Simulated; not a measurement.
# Relaxing iridium (beta-Sn type)

Level of theory: DFT, revPBE, plane waves (420 eV) with PAW, scalar-relativistic. (PAW data from PBE, frozen cores regenerated.)

k-point mesh 14×14×9, Fermi-Dirac smearing 0.1 eV, no spin polarisation. Cell and atoms relax.

Starting structure:

```
CELL_PARAMETERS angstrom
-2.38726 2.38726 1.30344
2.38726 -2.38726 1.30344
2.38726 2.38726 -1.30344
ATOMIC_POSITIONS crystal
Ir 0.00000 0.00000 0.00000
Ir 0.75000 0.25000 0.50000
```

What cell does the relaxation end in?

Cmcm with a = 2.690 Å, b = 6.572 Å, c = 3.611 Å; 15.96 Å³ per atom against 14.86 at the start (7.4 %).

The cell has left the beta-Sn structure type; it ends in Cmcm.

How much energy does the relaxation gain?

381.3 meV per atom.

Path of the relaxation (the plane waves are chosen anew near the end, which can shift the energy a little):

| step | E − E(final) (meV/atom) | V (Å³/atom) | P (GPa) | max force (eV/Å) |
| --- | --- | --- | --- | --- |
| 0 | 381.33 | 14.857 | 32.17 | 0.003 |
| 1 | 234.75 | 16.496 | -2.11 | 0.000 |
| 2 | 230.90 | 16.403 | -0.50 | 0.000 |
| 3 | 229.52 | 16.366 | 0.38 | 0.001 |
| 4 | 229.50 | 16.385 | 0.09 | 0.001 |
| 5 | 229.48 | 16.401 | -0.16 | 0.001 |
| 6 | 229.25 | 16.401 | -0.17 | 0.006 |
| 7 | 218.83 | 16.408 | -0.75 | 0.038 |
| 8 | 180.08 | 16.358 | -1.87 | 0.146 |
| 9 | 115.56 | 16.107 | -0.70 | 0.236 |
| 10 | 61.05 | 15.945 | -1.01 | 0.225 |
| 11 | 49.92 | 15.888 | -0.74 | 0.076 |
| 12 | 49.03 | 15.841 | -0.17 | 0.017 |
| 13 | 48.99 | 15.834 | 0.09 | 0.003 |
| 14 | 48.99 | 15.843 | -0.08 | 0.001 |
| 15 | 48.99 | 15.838 | 0.01 | 0.000 |
| 16 | 17.51 | 15.838 | 3.19 | 0.003 |
| 17 | 3.10 | 15.874 | 1.90 | 0.008 |
| 18 | 0.58 | 16.007 | -1.09 | 0.022 |
| 19 | 0.04 | 15.958 | -0.03 | 0.004 |
| 20 | 0.02 | 15.957 | 0.00 | 0.002 |
| 21 | 0.00 | 15.957 | 0.00 | 0.002 |

The k-point mesh keeps fewer symmetry operations than the starting structure has, so the cell can leave it.

The revPBE relaxation behind this (2 atoms in its input) took 2.6 min of wall time on 2 threads (processor not recorded). The program was a development build.
